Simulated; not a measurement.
**Which starts lead to the lowest Sr4Sc cell?**

Level of theory: DFT PBE, scalar-relativistic, plane waves, PAW. The screen uses 420 eV, coarse Γ-centred meshes (up to 0.6 Å⁻¹ on the start cell), Gaussian smearing of 0.2 eV, tolerances of 0.08 eV/Å and 0.8 GPa and 16 steps at most, with the symmetry of each start kept. No spin polarisation. Energies are free energies per atom, good to about 0.1 eV/atom between metallic cells, end volumes are rough, and groups of ends are read at 0.1 Å.

The candidates are structure types from databases with the species swapped and random cells on Wyckoff sites, with guessed sizes.

| # | made from | sites | V start (Å³/atom) |
| --- | --- | --- | --- |
| 1 | random sites (P-62m) | Sr 3g, 1b; Sc 1a | 31.6 |
| 2 | random sites (I4mm) | Sr 8c; Sc 2a | 29.8 |
| 3 | random sites (Pm-3m) | Sr 3d, 1b; Sc 1a | 32.2 |
| 4 | random sites (Pm-3m) | Sr 1a, 3d; Sc 1b | 29.1 |
| 5 | ScAg4 cell (I4/m) | Sr 8h; Sc 2a | 24.9 |
| 6 | FeCl4 cell (Cmmm) | Sr 4j, 4g; Sc 2c | 27.4 |
| 7 | random sites (F-43m) | Sr 24g, 4b, 4c; Sc 4a, 4d | 31.3 |
| 8 | random sites (Fm-3m) | Sr 24e, 4a, 4b; Sc 8c | 27.0 |
| 9 | random sites (P6_3mc) | Sr 2b, 6c; Sc 2b | 34.5 |
| 10 | Be4B cell (P4/nmm) | Sr 2a, 2c, 4f; Sc 2c | 30.5 |
| 11 | random sites (Im-3m) | Sr 8c; Sc 2a | 32.9 |
| 12 | random sites (P4_2/mnm) | Sr 4f, 4e; Sc 2b | 34.3 |
| 13 | random sites (F-43m) | Sr 16e; Sc 4b | 30.3 |
| 14 | random sites (P6_3/mmc) | Sr 2a, 6h; Sc 2c | 34.2 |
| 15 | random sites (P3m1) | Sr 3d, 1b; Sc 1a | 28.8 |
| 16 | random sites (P6/mmm) | Sr 3g, 1b; Sc 1a | 26.8 |
| 17 | GeF4 cell (I-43m) | Sr 8c; Sc 2a | 32.0 |
| 18 | random sites (P4/mnc) | Sr 8h; Sc 2b | 34.1 |
| 19 | SrAl4 cell (I4/mmm) | Sr 4d, 4e; Sc 2a | 34.0 |
| 20 | random sites (P6_322) | Sr 6g, 2c; Sc 2a | 30.0 |
| 21 | random sites (P4/mmm) | Sr 4j; Sc 1d | 29.7 |
| 22 | random sites (Cmmm) | Sr 2b, 4k, 2d; Sc 2c | 31.2 |
| 23 | SnI4 cell (P-43m) | Sr 4e; Sc 1a | 30.6 |
| 24 | random sites (P4mm) | Sr 2c, 2c; Sc 1b | 30.7 |

Problem. Rank the ends, and say which starts fall together.

Solution. The lowest end has space group I4/m (No. 87) and 44.8 Å³/atom; only candidate 5 reaches it. The lowest start before relaxing, candidate 3, ends 0.27 eV/atom higher, so unrelaxed energies would have misled.

```csv
#,E start (eV/atom),E end (eV/atom),end group,V end (Å³/atom),finished,same end as
5,1.06,0.00,I4/m,44.8,yes,-
10,0.88,0.14,P4/nmm,51.1,yes,-
9,2.73,0.15,P6_3mc,48.3,yes,-
6,1.91,0.15,Cmmm,50.4,yes,-
18,0.88,0.16,P4/mnc,48.4,yes,-
21,1.71,0.21,P4/mmm,55.0,yes,-
15,2.07,0.21,P-6m2,52.8,yes,-
2,1.41,0.27,I4/mmm,55.7,yes,-
17,1.96,0.27,I-43m,55.1,yes,2
3,0.79,0.27,Pm-3m,54.2,yes,-
11,0.90,0.27,Im-3m,54.6,yes,2
22,1.19,0.29,P4/mmm,49.9,yes,-
19,0.90,0.31,I4/mmm,50.0,yes,-
24,1.12,0.32,P4/mmm,54.0,yes,-
14,1.55,0.45,P6_3/mmc,54.5,yes,-
23,1.33,0.47,P-43m,50.8,yes,-
7,1.15,0.53,F-43m,51.6,yes,-
13,1.68,0.57,F-43m,60.5,yes,-
20,1.78,0.59,P6_3/mmc,71.7,yes,-
12,2.54,0.67,P4_2/mnm,61.4,yes,-
1,2.57,0.70,P6/mmm,69.2,yes,-
16,2.54,0.70,P6/mmm,67.6,yes,1
4,1.43,0.81,Pm-3m,50.0,yes,-
8,1.70,0.82,Pm-3m,50.3,yes,4
```

Energies count from the lowest end; groups are read at 0.1 Å. Ends are matched loosely, so a merged end can be a slightly distorted copy, and ends listed apart can be strained forms of one structure.

A magnetic state wasn't ruled out in cells without spin, among them I4/m, P4/nmm, P6_3mc, Cmmm. The runs shown took about 32 CPU minutes on Arm Neoverse V1, a shared host. Some types were kept out of the candidates beforehand, so the set may lack a known form.
